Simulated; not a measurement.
## Orderings of Zr3AlN4 on the rock salt lattice

The calculation used DFT PBE, scalar-relativistic, plane waves, PAW. All cells share a 420 eV cutoff and Γ-centred k meshes spaced about 0.3 Å⁻¹ or finer (0.25 for metals, 2π included). No spin polarisation.

Temperature and zero-point effects are left out. Each row is a relaxed arrangement of Zr and Al on shared sites of the rock salt type. The column n gives the unlike atoms among the 12 nearest shared sites, averaged over those sites; energies count from the lowest row.

| row | space group | source | atoms | n (of 12) | V (Å³/atom) | gap on mesh (eV) | ΔE (meV/atom) |
| --- | --- | --- | --- | --- | --- | --- | --- |
| 1 | R-3m (No. 166) | invented | 8 | 3.00 | 11.32 | 0 | 0.0 |
| 2 | P4/mmm (No. 123) | invented | 8 | 4.00 | 11.45 | 0 | ? |
| 3 | Pmmm (No. 47) | invented | 8 | 5.00 | 11.40 | 0 | 17.8 |
| 4 | Cmmm (No. 65) | invented | 8 | 5.00 | 11.35 | 0 | 36.5 |
| 5 | Fmm2 (No. 42) | invented | 8 | 6.00 | 11.49 | 0 | 29.8 |

The cell of row 2:

```xyz
8
Lattice="3.1993 0.0000 0.0000 0.0000 3.1993 0.0000 0.0000 0.0000 8.9472" Properties=species:S:1:pos:R:3 pbc="T T T"
Zr    1.5997    1.5997    6.7248
Zr    1.5997    1.5997    2.2224
Zr    0.0000    0.0000    4.4736
Al    0.0000    0.0000    0.0000
N     0.0000    0.0000    6.9270
N     0.0000    0.0000    2.0202
N     1.5997    1.5997    0.0000
N     1.5997    1.5997    4.4736
```

Task: Fit ΔE against n, as a model with nearest pairs alone would have it, and estimate the missing value.

Result: Over the 4 rows the mean n is 4.7500 and the mean energy is 21.02 meV/atom. The sums of products of deviations are S_xx = 4.75 and S_xy = 50.83, so the slope is 50.83/4.75 = 10.7 (r = 0.84, rms misfit 7.5 meV/atom). At 4.00 the line gives 21.02 + (10.7) × (4.00 − 4.7500) = 13.0 meV/atom. The computed value is 13.9 meV/atom, so the line is off by -0.9 meV/atom, no more than the largest miss among the fitted rows (12.8 meV/atom). Series like this were kept mostly where the rows, the open one included, follow a line; many others don't. The slope is positive: unlike neighbours cost energy, so like atoms tend to gather.

The k mesh leaves some 4 meV/atom of noise in the energy of each metallic cell. Only small cells were tried; in real samples the shared sites are often disordered. Some candidate types were left out of the draw beforehand, so a known form may be missing.

Wall times, where recorded: PBE cell relaxation (10 runs, 8 atoms), 11 s to 1.8 min each on one thread; PBE phonon run, 18 min on 3 threads. They ran on Intel Xeon 6975P-C (Granite Rapids). Launch command of the longest: `dft run input.yaml --threads 3 --pin off --max-ram 7680MiB --backend cpu --events-out ev --progress --plain --runs-dir out`. Each time covers all that its run computed. The hosts were shared with other jobs. The program was a development build.
